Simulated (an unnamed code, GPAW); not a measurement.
**CdSe (10-10), 4 units in an electric field**

Wanted: the out-of-plane polarisability of CdSe (10-10), 4 units.

Method: unnamed-code plane waves; layer without images along its normal, relaxation of atoms and in-plane cell; PAW set soft_1, in the first sound run; inputs show where later runs differ, in GPAW 26.7.0 and the unnamed code.

**1. Set-up**

The cell holds 16 atoms: 8 Cd and 8 Se. Cell: a = 4.300 Å, b = 7.010 Å, c = 26.413 Å, α = 90.0°, β = 90.0°, γ = 90.0°. It derives from CdSe (wurtzite CdSe). Vacuum lies along c.

**2. Relaxation**

The atoms are relaxed first, since the surface dipole, and with it the work function, follows the positions of the outer layers.

The input, input.yaml:

```yaml
crystal:
  lattice:
    - [4.3, 0.0, 0.0]
    - [0.0, 7.01, 0.0]
    - [0.0, 0.0, 26.4130307876]
  atoms:
    - { symbol: Cd, position: [0.0, 0.0, 0.2650207035] }
    - { symbol: Se, position: [0.0, 0.376, 0.2650207035] }
    - { symbol: Cd, position: [0.5, 0.5, 0.3120165628] }
    - { symbol: Se, position: [0.5, 0.876, 0.3120165628] }
    - { symbol: Cd, position: [0.5, 0.0, 0.4060082814] }
    - { symbol: Se, position: [0.5, 0.376, 0.4060082814] }
    - { symbol: Cd, position: [0.0, 0.5, 0.4530041407] }
    - { symbol: Se, position: [0.0, 0.876, 0.4530041407] }
    - { symbol: Cd, position: [0.0, 0.0, 0.5469958593] }
    - { symbol: Se, position: [0.0, 0.376, 0.5469958593] }
    - { symbol: Cd, position: [0.5, 0.5, 0.5939917186] }
    - { symbol: Se, position: [0.5, 0.876, 0.5939917186] }
    - { symbol: Cd, position: [0.5, 0.0, 0.6879834372] }
    - { symbol: Se, position: [0.5, 0.376, 0.6879834372] }
    - { symbol: Cd, position: [0.0, 0.5, 0.7349792965] }
    - { symbol: Se, position: [0.0, 0.876, 0.7349792965] }
  periodic: [true, true, false]
kpoints:
  mp_grid: { grid: [7, 4, 1] }
hamiltonian:
  xc: pbe
  pseudopotentials: { kind: paw, paw: { folder: soft_1 } }
scf:
  occupations: { method: fermi_dirac, width: 0.05 }
relax:
  f_tol: 0.01
  max_steps: 90
  cell: {}
```

Command:

```
$ dft run input.yaml --threads 4 --pin off --max-ram 8192MiB --backend cpu --events-out ev --progress --plain --runs-dir out
```

Numbers of over 12 decimals in the logs are rounded to 6 here.

The log of the run:

```text
Warning: crystal.periodic: the lattice vector that does not repeat stood 0.000° off the slab's normal, 26.413 Å along it as the deck builds it. The run solves the slab on a vector along the normal, 48.626 Å long, with every atom where it was (on the deck's vector they left 14.00 Å outside them, and the widest stretch free of ions among them is 2.48 Å). A fractional position that the run reports is one of the run's ce [...]
crystal.periodic: the lattice vector that does not repeat stood 0.000° off the slab's normal, 26.413 Å along it as the deck builds it. The run solves the slab on a vector along the normal, 48.626 Å long, with every atom where it was (on the deck's vector they left 14.00 Å outside them, and the widest stretch free of ions among them is 2.48 Å). A fractional position that the run reports is one of the run's cell, which [...]
Engine: dft, aarch64-unknown-linux-gnu
Pseudopotentials: kind: paw
Pseudopotential: Cd, paw, valence charge 20, recommended cutoff 420 eV (normal), soft_1/Cd.paw
Pseudopotential: Se, paw, valence charge 16, recommended cutoff 420 eV (normal), soft_1/Se.paw
Functional definition: PBE
  parameter kappa = 0.804
  parameter beta = 0.066725
  exchange = pbe_x(kappa = kappa, mu = beta*pi^2/3)
  correlation = pbe_c(beta = beta)
Crystal: 16 atoms, lattice volume = 1465.735 Å³
Basis set: ecut = 420 eV, 28679 PW (Γ), exchange–correlation on 60×96×720 points (8 copies of the dense FFT grid, shifted against one another)
Bands: 173, of which v1, the nominal top of the filled ones, is band 144 counted from 1 (143 counted from 0)
Symmetry: 4 space group operations
Space group: Pmc21 (ITA 26), of the structure as read, at distance tolerance 1.1e-4 Å
k-points: 12 of 28 (time reversal used)
Non-local potential: Cd, projectors of the file, l = 0: 3, l = 1: 2, l = 2: 2, l = 3: 1
Non-local potential: Se, projectors of the file, l = 0: 2, l = 1: 2, l = 2: 3, l = 3: 1
PAW form: soft (Blöchl's): semilocal exchange-correlation on the pseudo side does not see the compensation charge
PAW one-centre angular grid: Cd, 590 points (default); XC on 64 Gauss nodes
PAW one-centre angular grid: Se, 590 points (default); XC on 64 Gauss nodes
Initial density: superposition of atomic densities (neutral atoms: chi_scale 0, normalization atom)
Initial wavefunctions: pseudopotential atomic-orbital guess
Functional: x = pbe(κ = 0.804, μ = 0.219515), c = pbe(β = 0.066725)
SCF iter   1: F=—  HF=-109800.925210 eV  |F-HF|=—  |Δ(HF+E_count)|=         —  Δρ=1.88e-2  dr2=1.21e1  ethr=3.10e-3  ⟨swp⟩=10.6  Hψ=10077  notcnv=0  defer=139
preconditioner: auto → Resta (q_TF=auto, 2.080 Å⁻¹)  ε∞=2.1  [insulator: Δε(μ)=1.318 eV  Ē_g=11.174 eV  σ=0.050 eV  W_gap=1.00  n_scr=246 (ndim 8)  ℏωp=11.6 eV  f_vac=0.681  D(μ)=0.00/eV (n_scr^D=0)  ε∞_Penn≈2.1  vacuum switching on, ρ_ref=9.1e-3 e/Å³]
SCF iter   2: F=—  HF=-109797.179356 eV  |F-HF|=—  |Δ(HF+E_count)|=    3.75e0  Δρ=7.59e-3  dr2=7.07e-1  ethr=3.10e-3  ⟨swp⟩=3.4  Hψ=3420  notcnv=0  defer=252
SCF iter   3: F=—  HF=-109797.003309 eV  |F-HF|=—  |Δ(HF+E_count)|=   1.76e-1  Δρ=3.13e-3  dr2=1.43e-1  ethr=2.45e-4  ⟨swp⟩=3.3  Hψ=4221  notcnv=0  defer=244
SCF iter   4: F=—  HF=-109797.000847 eV  |F-HF|=—  |Δ(HF+E_count)|=   2.46e-3  Δρ=1.03e-3  dr2=1.46e-2  ethr=4.95e-5  ⟨swp⟩=3.0  Hψ=3269  notcnv=0  defer=244
SCF iter   5: F=—  HF=-109797.003243 eV  |F-HF|=—  |Δ(HF+E_count)|=   2.40e-3  Δρ=2.53e-4  dr2=5.51e-3  ethr=5.05e-6  ⟨swp⟩=2.8  Hψ=4305  notcnv=0  defer=242
SCF iter   6: F=—  HF=-109797.002760 eV  |F-HF|=—  |Δ(HF+E_count)|=   4.83e-4  Δρ=1.07e-4  dr2=4.65e-4  ethr=1.91e-6  ⟨swp⟩=2.6  Hψ=2537  notcnv=0  defer=242
SCF iter   7: F=—  HF=-109797.002808 eV  |F-HF|=—  |Δ(HF+E_count)|=   4.80e-5  Δρ=4.52e-5  dr2=3.78e-5  ethr=1.61e-7  ⟨swp⟩=2.9  Hψ=2854  notcnv=0  defer=242
SCF iter   8: F=—  HF=-109797.003080 eV  |F-HF|=—  |Δ(HF+E_count)|=   2.72e-4  Δρ=1.63e-5  dr2=7.38e-6  ethr=1.31e-8  ⟨swp⟩=3.0  Hψ=3288  notcnv=0  defer=242
SCF iter   9: F=—  HF=-109797.003084 eV  |F-HF|=—  |Δ(HF+E_count)|=   4.31e-6  Δρ=5.16e-6  dr2=7.41e-7  ethr=2.56e-9  ⟨swp⟩=3.0  Hψ=3004  notcnv=0  defer=242
SCF iter  10: F=-109797.003085 eV  HF=-109797.003085 eV  |F-HF|=1.04e-7  |Δ(HF+E_count)|=   5.67e-7  Δρ=1.75e-6  dr2=5.45e-8  ethr=3.47e-11  ⟨swp⟩=6.0  Hψ=7787  notcnv=0
SCF 1 converged in 10 iterations: F = -109797.003085 eV  dr2 = 5.45e-8
  greatest PAW one-centre occupation: 1.000 electrons in one spin orbital (limit 2), on the Cd atom at site 12 (counted from 0), in its partial waves of l = 0
relax step   1: F+E_penalty+E_count = -109797.00308511 eV  Δ(F+E_penalty+E_count) = +0.000e0 eV  max|allowed force component| = 7.637e-1 eV/Å  Δτ_max = 0.0000 Å  P = +2.939 N/m  Ω = 1465.735 Å³  fix = [c, alpha, beta]  reactions: c +0.000 N/m  (10 SCF iters, dr2 threshold 1.00e-7 eV, accepted)
Crystal: 16 atoms, lattice volume = 1495.252 Å³
Basis set: ecut = 420 eV, 29243 PW (Γ), exchange–correlation on 60×96×720 points (8 copies of the dense FFT grid, shifted against one another)
Initial density: handed on by an earlier stage of this run
Initial wavefunctions: those handed on with the density
iter 1 solved again at ethr=8.06e-5 eV; its pass at ethr=3.10e-3 eV (dr2=2.32e-1 eV) is discarded
SCF iter   1: F=—  HF=-109797.754409 eV  |F-HF|=—  |Δ(HF+E_count)|=         —  Δρ=2.72e-3  dr2=2.29e-1  ethr=8.06e-5  ⟨swp⟩=8.7  Hψ=11951  notcnv=0  defer=7
preconditioner: auto → Resta (q_TF=auto, 2.073 Å⁻¹)  ε∞=2.0  [insulator: Δε(μ)=0.706 eV  Ē_g=11.373 eV  σ=0.050 eV  W_gap=1.00  n_scr=246 (ndim 8)  ℏωp=11.5 eV  f_vac=0.688  D(μ)=0.00/eV (n_scr^D=0)  ε∞_Penn≈2.0  vacuum switching on, ρ_ref=9.4e-3 e/Å³]
SCF iter   2: F=—  HF=-109797.705247 eV  |F-HF|=—  |Δ(HF+E_count)|=   4.92e-2  Δρ=1.42e-3  dr2=2.53e-2  ethr=7.97e-5  ⟨swp⟩=4.9  Hψ=3872  notcnv=0  defer=29
SCF iter   3: F=—  HF=-109797.703177 eV  |F-HF|=—  |Δ(HF+E_count)|=   2.07e-3  Δρ=5.65e-4  dr2=6.39e-3  ethr=8.80e-6  ⟨swp⟩=2.8  Hψ=3507  notcnv=0  defer=96
SCF iter   4: F=—  HF=-109797.703850 eV  |F-HF|=—  |Δ(HF+E_count)|=   6.73e-4  Δρ=1.78e-4  dr2=2.24e-3  ethr=2.22e-6  ⟨swp⟩=2.3  Hψ=2872  notcnv=0  defer=101
SCF iter   5: F=—  HF=-109797.703647 eV  |F-HF|=—  |Δ(HF+E_count)|=   2.03e-4  Δρ=9.55e-5  dr2=1.53e-4  ethr=7.79e-7  ⟨swp⟩=2.6  Hψ=2414  notcnv=0  defer=101
SCF iter   6: F=—  HF=-109797.703862 eV  |F-HF|=—  |Δ(HF+E_count)|=   2.15e-4  Δρ=2.99e-5  dr2=1.27e-5  ethr=5.32e-8  ⟨swp⟩=3.0  Hψ=3300  notcnv=0  defer=114
SCF iter   7: F=—  HF=-109797.703866 eV  |F-HF|=—  |Δ(HF+E_count)|=   4.02e-6  Δρ=7.71e-6  dr2=1.82e-6  ethr=4.41e-9  ⟨swp⟩=2.8  Hψ=3486  notcnv=0  defer=114
[...]
relax step   4: F+E_penalty+E_count = -109798.04336388 eV  Δ(F+E_penalty+E_count) = -7.392e-2 eV  max|allowed force component| = 1.542e-1 eV/Å  Δτ_max = 0.1357 Å  P = +0.345 N/m  Ω = 1504.940 Å³  energy of the carried Pulay correction = -1.830e-3 eV  fix = [c, alpha, beta]  reactions: c +0.000 N/m  (8 SCF iters, dr2 threshold 1.60e-6 eV, accepted)
[...]
relax step   5: F+E_penalty+E_count = -109798.06749700 eV  Δ(F+E_penalty+E_count) = -2.413e-2 eV  max|allowed force component| = 6.790e-2 eV/Å  Δτ_max = 0.1221 Å  P = +0.318 N/m  Ω = 1502.517 Å³  energy of the carried Pulay correction = -1.719e-3 eV  fix = [c, alpha, beta]  reactions: c +0.000 N/m  (7 SCF iters, dr2 threshold 1.49e-6 eV, accepted)
[...]
relax step   6: F+E_penalty+E_count = -109798.07086303 eV  Δ(F+E_penalty+E_count) = -3.366e-3 eV  max|allowed force component| = 1.336e-2 eV/Å  Δτ_max = 0.0246 Å  P = -0.054 N/m  Ω = 1510.579 Å³  energy of the carried Pulay correction = -2.086e-3 eV  fix = [c, alpha, beta]  reactions: c +0.000 N/m  (7 SCF iters, dr2 threshold 2.88e-7 eV, accepted)
[...]
relax step   7: F+E_penalty+E_count = -109798.07128088 eV  Δ(F+E_penalty+E_count) = -4.179e-4 eV  max|allowed force component| = 1.972e-3 eV/Å  Δτ_max = 0.0104 Å  P = +0.005 N/m  Ω = 1508.900 Å³  energy of the carried Pulay correction = -2.010e-3 eV  fix = [c, alpha, beta]  reactions: c +0.000 N/m  (7 SCF iters, dr2 threshold 1.12e-8 eV, accepted)
Initial wavefunctions: pseudopotential atomic-orbital guess (no wavefunctions were taken with the density)
iter 1 solved again at ethr=7.00e-7 eV; its pass at ethr=3.10e-3 eV (dr2=2.02e-3 eV) is discarded
SCF iter   1: F=—  HF=-109798.010268 eV  |F-HF|=—  |Δ(HF+E_count)|=         —  Δρ=2.98e-4  dr2=4.98e-5  ethr=7.00e-7  ⟨swp⟩=8.4  Hψ=20028  notcnv=0  defer=14
preconditioner: auto → Resta (q_TF=auto, 2.070 Å⁻¹)  ε∞=2.0  [insulator: Δε(μ)=0.983 eV  Ē_g=11.358 eV  σ=0.050 eV  W_gap=1.00  n_scr=246 (ndim 8)  ℏωp=11.5 eV  f_vac=0.687  D(μ)=0.00/eV (n_scr^D=0)  ε∞_Penn≈2.0  vacuum switching on, ρ_ref=9.4e-3 e/Å³]
SCF iter   2: F=—  HF=-109798.052430 eV  |F-HF|=—  |Δ(HF+E_count)|=   4.22e-2  Δρ=1.49e-4  dr2=1.81e-5  ethr=1.73e-8  ⟨swp⟩=3.8  Hψ=4387  notcnv=0  defer=44
SCF iter   3: F=—  HF=-109798.067333 eV  |F-HF|=—  |Δ(HF+E_count)|=   1.49e-2  Δρ=6.94e-5  dr2=5.20e-6  ethr=6.30e-9  ⟨swp⟩=3.8  Hψ=3482  notcnv=0  defer=47
SCF iter   4: F=—  HF=-109798.072119 eV  |F-HF|=—  |Δ(HF+E_count)|=   4.79e-3  Δρ=2.42e-5  dr2=1.23e-6  ethr=1.80e-9  ⟨swp⟩=3.2  Hψ=3292  notcnv=0  defer=58
SCF iter   5: F=—  HF=-109798.072882 eV  |F-HF|=—  |Δ(HF+E_count)|=   7.64e-4  Δρ=1.06e-5  dr2=2.00e-7  ethr=4.26e-10  ⟨swp⟩=3.0  Hψ=2893  notcnv=0  defer=58
SCF iter   6: F=—  HF=-109798.073119 eV  |F-HF|=—  |Δ(HF+E_count)|=   2.36e-4  Δρ=3.34e-6  dr2=2.22e-8  ethr=6.94e-11  ⟨swp⟩=3.5  Hψ=2951  notcnv=0  defer=58
SCF iter   7: F=—  HF=-109798.073165 eV  |F-HF|=—  |Δ(HF+E_count)|=   4.63e-5  Δρ=6.74e-7  dr2=2.68e-9  ethr=7.72e-12  ⟨swp⟩=4.1  Hψ=3561  notcnv=0  defer=58
SCF iter   8: F=—  HF=-109798.073169 eV  |F-HF|=—  |Δ(HF+E_count)|=   4.17e-6  Δρ=1.53e-7  dr2=2.12e-10  ethr=1.00e-12  ⟨swp⟩=3.1  Hψ=2913  notcnv=0  defer=58
SCF iter   9: F=—  HF=-109798.073169 eV  |F-HF|=—  |Δ(HF+E_count)|=   4.12e-7  Δρ=4.77e-8  dr2=4.30e-11  ethr=1.00e-12  ⟨swp⟩=5.0  Hψ=9229  notcnv=0
SCF iter  10: F=-109798.073170 eV  HF=-109798.073170 eV  |F-HF|=6.39e-9  |Δ(HF+E_count)|=   1.96e-8  Δρ=1.30e-8  dr2=2.48e-12  ethr=1.00e-12  ⟨swp⟩=5.0  Hψ=6611  notcnv=0
SCF 8 converged in 10 iterations: F = -109798.073170 eV  dr2 = 2.48e-12
relax step   8: F+E_penalty+E_count = -109798.07316952 eV  Δ(F+E_penalty+E_count) = -1.889e-3 eV  max|allowed force component| = 1.972e-3 eV/Å  Δτ_max = 0.0000 Å  P = +0.000 N/m  Ω = 1508.900 Å³  fix = [c, alpha, beta]  reactions: c +0.000 N/m  stress off target by 1.13e-2 N/m on what of the cell is left free  SCF on the basis re-selected at this cell (its energy is not comparable with the rows above)  (10 SCF iters)
basis re-selected at this cell: Δ(F+E_penalty+E_count) = -1.889e-3 eV, ΔP = -0.005 N/m vs the last step (what re-selecting the basis moved, of the pressure what is left beyond the Pulay correction that the steps carried, after the strain that the cell walked since its last selection, with what the two solves' SCF thresholds leave and, on support functions, any second-order correction that the steps lacked; it is no m [...]
SCF converged after 10 iterations
Free energy (F): -109798.073170 eV
Harris-Foulkes:  -109798.073170 eV  (|F-HF|=6.39e-9)
Internal energy: -109798.073164 eV  (E = F + TS)
E sigma→0 (E₀):  -109798.073167 eV
Entropy (-TS):   -0.000005 eV (-0.000 meV/atom)
Fermi energy:    -5.150736 eV
--- Per-component energies (eV) ---
  E_band       = -10878.613072
  E_kinetic    = 4403.695736
  E_local      = -1802827.255510  (includes V_loc(G=0)·N_el)
  E_nonlocal   = -1873.465697
  E_hartree    = 898835.871577
  E_xc         = -1930.828362
  E_vxc        = -2287.868927  (∫ρ·V_xc dr)
  E_paw        = -49835.787579  (= ΣΔE_a)
  E_vpaw       = -5965.461018  (= ΣTr[D̂ρ^β])
  E_aug_tail   = -0.000329  (compensation charges beyond the density's cutoff)
  E_ewald      = 843429.697000
  E_smearing   = -0.000005  (= −TS)
  E_closure    = -0.000000  (closes the sum)
  Σ components = -109798.073170   (vs F -109798.073170, Δ=0.00e0)
--- Forces (eV/Å), atoms counted from 1 ---
  atom   1  Cd    -0.00000000     0.00197184    -0.00085101
  atom   2  Se     0.00000000    -0.00190714    -0.00059416
  atom   3  Cd    -0.00000000    -0.00078171    -0.00100575
  atom   4  Se    -0.00000000     0.00114466     0.00065029
  atom   5  Cd     0.00000000     0.00006508     0.00013975
  atom   6  Se    -0.00000000     0.00144448     0.00183484
  atom   7  Cd     0.00000000    -0.00119830    -0.00047154
  atom   8  Se     0.00000000    -0.00073907    -0.00042100
  atom   9  Cd     0.00000000    -0.00119830     0.00047154
  atom  10  Se     0.00000000    -0.00073907     0.00042100
  atom  11  Cd     0.00000000     0.00006508    -0.00013975
  atom  12  Se    -0.00000000     0.00144448    -0.00183484
  atom  13  Cd    -0.00000000    -0.00078171     0.00100575
  atom  14  Se    -0.00000000     0.00114466    -0.00065029
  atom  15  Cd    -0.00000000     0.00197184     0.00085101
  atom  16  Se     0.00000000    -0.00190714     0.00059416
  max |Σ_I F_I| component: 3.35e-7 eV/Å
--- 2D stress c σ (N/m, compression-positive) ---
        0.011330       0.000000       0.000000
        0.000000      -0.010437       0.000000
        0.000000       0.000000       0.000000
  P = ½ c Tr σ = 0.0004 N/m
--- Relaxed structure (7 steps of the walk, 7 accepted, 1 SCFs on fresh bases) ---
  F+E_penalty+E_count = -109798.07316952 eV   max|allowed force component| = 1.972e-3 eV/Å   (the final SCF, on the basis selected at the relaxed cell)
  cell:  # Å, volume = 1508.8997 Å³
    - [4.335301, 0.0, 0.0]
    - [0.0, 7.157675, 0.0]
    - [0.0, 0.0, 48.626062]
  atoms:
    - { symbol: Cd, position: [0.0, 0.053210, 0.153690] }
    - { symbol: Se, position: [0, 0.387909, 0.135585] }
    - { symbol: Cd, position: [0.5, 0.482189, 0.163828] }
    - { symbol: Se, position: [0.5, 0.867267, 0.168229] }
    - { symbol: Cd, position: [0.5, -0.00808302, 0.220840] }
    - { symbol: Se, position: [0.5, 0.367290, 0.217338] }
    - { symbol: Cd, position: [0.0, 0.489223, 0.244063] }
    - { symbol: Se, position: [0, 0.864995, 0.246884] }
    - { symbol: Cd, position: [0, -0.010777, 0.299124] }
    - { symbol: Se, position: [0.0, 0.364995, 0.296302] }
    - { symbol: Cd, position: [0.5, 0.491917, 0.322346] }
    - { symbol: Se, position: [0.5, 0.867290, 0.325848] }
    - { symbol: Cd, position: [0.5, -0.017811, 0.379359] }
    - { symbol: Se, position: [0.5, 0.367267, 0.374958] }
    - { symbol: Cd, position: [0.0, 0.553210, 0.389497] }
    - { symbol: Se, position: [0, 0.887909, 0.407602] }
```

It took 13 min on 4 threads of Arm Neoverse V1, shared host; peak memory 5.4 GiB; 50 min of CPU time.

The steps of the relaxation:

| step | energy less that of the first step (eV) | largest force component (eV/Å) | volume (Å³) |
| --- | --- | --- | --- |
| 1 | 0.0000 | 0.7637 | 1465.74 |
| 2 | -0.7008 | 0.4615 | 1495.25 |
| 3 | -0.9664 | 0.2588 | 1514.02 |
| 4 | -1.0403 | 0.1542 | 1504.94 |
| 5 | -1.0644 | 0.0679 | 1502.52 |
| 6 | -1.0678 | 0.0134 | 1510.58 |
| 7 | -1.0682 | 0.0020 | 1508.90 |
| 8* | -1.0701 | 0.0020 | 1508.90 |

Relaxation steps marked * repeat the geometry before them on a plane-wave basis chosen anew for their cell, so energy and pressure can jump there.

The run keeps the 4 symmetry operations that it works with, so distortions that break them were not tested.

| cell as run | before | after | change |
| --- | --- | --- | --- |
| a (Å) | 4.300 | 4.335 | +0.8 % |
| b (Å) | 7.010 | 7.158 | +2.1 % |

The atoms that moved most (Å, along periodic axes as changes of fractional coordinates times the final cell, across vacuum about the mean position):

| atom | dx | dy | dz | length |
| --- | --- | --- | --- | --- |
| Cd1 | 0.000 | 0.381 | 0.473 | 0.608 |
| Cd15 | 0.000 | 0.381 | -0.473 | 0.608 |
| Se16 | 0.000 | 0.085 | 0.407 | 0.416 |
| Se2 | 0.000 | 0.085 | -0.407 | 0.416 |
| Cd3 | 0.000 | -0.127 | -0.275 | 0.303 |
| Cd13 | 0.000 | -0.127 | 0.275 | 0.303 |
| Se12 | 0.000 | -0.062 | 0.156 | 0.168 |
| Se6 | 0.000 | -0.062 | -0.156 | 0.168 |

This step gave:

```
free energy         : -109798.0732 eV
gap by band count   : 0.9837 eV
symmetry operations : 4
```

The relaxation lowered the energy of the cell by 1.07 eV.

(Part 1 of 3 ends here.)

[Logs are printed without paths, hosts, clocks, repeated set-up lines and the standing remarks that a program may print on its own settings, such as how far it seeks lower states.]

[Hosts, paths, dates, database ids (printed as entryN), source tags and the programs' standing remarks are cut or masked in the printed files.]
